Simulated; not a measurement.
Computed with DFT PBE, scalar-relativistic, plane waves, PAW. All cells share a 420 eV cutoff and Γ-centred k meshes spaced about 0.3 Å⁻¹ or finer (0.25 for metals, 2π included). No spin polarisation.

This relaxed Zr3TiB4 cell comes from a structure search over trial cells.

```
CELL_PARAMETERS angstrom
3.39660 -4.81437 0.00000
3.39660 4.81437 0.00000
0.00000 0.00000 3.41978
ATOMIC_POSITIONS crystal
Zr 0.50000 0.00000 0.00000
Zr 0.50000 0.50000 0.50000
Zr 0.00000 0.50000 0.00000
Ti 0.00000 0.00000 0.50000
B 0.76505 0.76505 0.00000
B 0.75800 0.24200 0.50000
B 0.23495 0.23495 0.00000
B 0.24200 0.75800 0.50000
```

Task: Is it a true minimum?

Result: As far as tested, yes. The phonons on a 1×1×2 q mesh of the computed 8-atom cell show no imaginary mode. (Phonon run: 6×6×10 k mesh, Gaussian smearing of 0.10 eV.) After random moves of the atoms it relaxes back. The optical modes at Γ run from 154 to 552 cm⁻¹. Zr on a site of symmetry 2/m is surrounded by 6 B at 2.41 Å, 8 Zr at 3.40–3.42 Å and 4 Ti at 3.41 Å; around Zr on a site of symmetry mmm lie 6 B at 2.48 Å, 2 Ti at 3.40 Å and 10 Zr at 3.41–3.42 Å; Ti has 6 B at 2.33–2.34 Å, 10 Zr at 3.40–3.41 Å and 2 Ti at 3.42 Å; around B on a site of symmetry 2mm lie 2 Ti at 2.34 Å and 4 Zr at 2.41–2.48 Å; 1 more site not described.

Phonons of metals hang on the k mesh and the smearing.

Wall times, where recorded: PBE cell relaxation (8 atoms), 48 s on one thread; PBE phonon run, 3.7 min on 3 threads. They ran on Intel Xeon 6975P-C (Granite Rapids). Launch command of the longer: `dft run input.yaml --threads 3 --pin off --max-ram 7680MiB --backend cpu --events-out ev --progress --plain --runs-dir out`. The times give a sense of scale, and aren't a controlled comparison. The hosts were shared, and the program was a development build.
